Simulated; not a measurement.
Two states of VClO

```xyz
6
Lattice="3.6763 -0.0688 -0.0001 -0.0616 3.3424 0.1084 -0.0002 0.2701 8.2989" Properties=species:S:1:pos:R:3 pbc="T T T"
V     0.9565    0.8883    1.0589
V     2.8387    2.5861    7.4346
O     0.8719    2.8461    8.0613
O     2.8089    0.9040    0.2890
Cl    0.6853    2.5449    2.8673
Cl    2.7487    0.9744    5.7556
```

The numbers come from plane-wave PAW DFT: PBE, with U_eff = 5.16 eV on V d (all-electron-ortho-atomic projectors), 420 eV, 5×5×2 (shifted by 0, 0.5, 0.5 steps) k points, fermi-dirac occupations (width 0.1 eV). Nothing was relaxed.

State A: V1 up, V2 up (collinear spin). State B: V1 up, V2 down (collinear spin).

**Question.** Which state is lower, and how do they differ?

**Answer.** State A is lower by 4.1 meV an atom at zero smearing.

| state | free energy (meV/atom) | largest moment in a small sphere (μB) | net moment (μB/cell) | gap on mesh (eV) | pressure (GPa) | largest force (eV/Å) |
| --- | --- | --- | --- | --- | --- | --- |
| A | 0.0 | 1.59 | 4.00 | 1.86 | 8.7 | 4.17 |
| B | 4.1 | 1.55 | 0.00 | 1.91 | 8.7 | 4.22 |

Origin: a cell with some sites substituted, so it need not be a known compound. Caveats: an odd or shifted mesh can miss the band edges, so this level's true gap may be smaller; atoms or cell far from equilibrium.

Time and hardware: of two timed runs behind this (inputs of 6 atoms), the shorter needed 33 s of wall time and the longer 73 s, on one thread (processor not recorded). The program was a development build.
